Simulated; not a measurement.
# AlRu5 under compression: one row to predict

The structure comes from a proposed guess, relaxed at this level; another structure or a mixture of phases may lie lower.

Level of theory: DFT PBE, scalar-relativistic, plane waves, PAW. The final run on the 6-atom cell used 420 eV, a Γ-centred 12×12×4 mesh, 0.10 eV smearing and no spin polarisation.

```
CELL_PARAMETERS angstrom
2.75032 0.00000 0.00000
-1.37516 2.38184 0.00000
0.00000 0.00000 12.67317
ATOMIC_POSITIONS crystal
Al 0.00000 0.00000 0.00000
Ru 0.33333 0.66667 0.16501
Ru 0.00000 0.00000 0.33226
Ru 0.33333 0.66667 0.50000
Ru 0.33333 0.66667 0.83499
Ru 0.00000 0.00000 0.66774
```

The cell was set to several volumes, with shape and atoms relaxed at each where symmetry leaves them free. Pressure is positive in compression, and energies count from the lowest row. No row has a gap on its mesh.

| row | V (Å³/atom) | P (GPa) | ΔE (meV/atom) |
| --- | --- | --- | --- |
| 1 | 12.176 | 46.04 | 210.9 |
| 2 | 12.591 | 31.40 | 111.2 |
| 3 | 13.006 | ? | ? |
| 4 | 13.422 | 8.71 | 10.8 |
| 5 | 13.837 | -0.02 | 0.0 |
| 6 | 14.252 | -7.36 | 9.9 |
| 7 | 14.667 | -13.50 | 37.3 |
| 8 | 15.220 | -20.15 | 96.0 |

Problem. Find B = −V·ΔP/ΔV from rows 4 and 6 and from rows 1 and 2, and from the two its slope B′ and its value B0 at zero pressure.

Solution. Rows 4 and 6 give −(13.422 + 14.252)/2 × (-7.36 − (8.71))/(14.252 − 13.422) = 267.9 GPa at a mean pressure of 0.68 GPa. Rows 1 and 2 give −(12.176 + 12.591)/2 × (31.40 − (46.04))/(12.591 − 12.176) = 436.9 GPa at a mean pressure of 38.72 GPa. So B′ = (436.9 − 267.9)/(38.72 − (0.68)) = 4.44 and B0 = 267.9 − 4.44 × (0.68) = 264.9 GPa. A third-order Birch–Murnaghan fit to all the energies gives B0 = 266.1 GPa and B′ = 4.8.

Problem. Estimate the pressure and energy of row 3.

Solution. From row 5, V0 = 13.837 × (1 + (-0.02)/264.9) = 13.836 Å³/atom. Murnaghan's form P = (B0/B′)·[(V0/V)^B′ − 1] gives (264.9/4.44) × [(13.836/13.006)^4.44 − 1] = 18.86 GPa; the computed pressure is 19.08 GPa, so the estimate is off by -0.22 GPa. The work of compression from row 4, with the mean of the two pressures, gives ΔE = 10.8 + (18.86 + 8.71)/2 × (13.422 − 13.006)/160.2 × 1000 = 46.6 meV/atom (1 eV/Å³ = 160.2 GPa); the computed value is 46.3 meV/atom.

All volumes keep the k mesh of the relaxed cell. A later test with randomly moved atoms came back to the same energy, though modes that don't fit the test's cell weren't probed.

Wall time of the runs with 6 atoms in the input, where recorded: PBE cell relaxation (2 runs), 13 to 35 s each; PBE fixed-volume relaxation (7 runs), 33 to 53 s each. They ran on one thread of Intel Xeon 6975P-C (Granite Rapids). Launch command: `dft run input.yaml --threads 1 --pin off --max-ram 2560MiB --backend cpu --events-out ev --progress --plain --runs-dir out`. The times give a sense of scale, and aren't a controlled comparison. The hosts were shared, and the program was a development build.
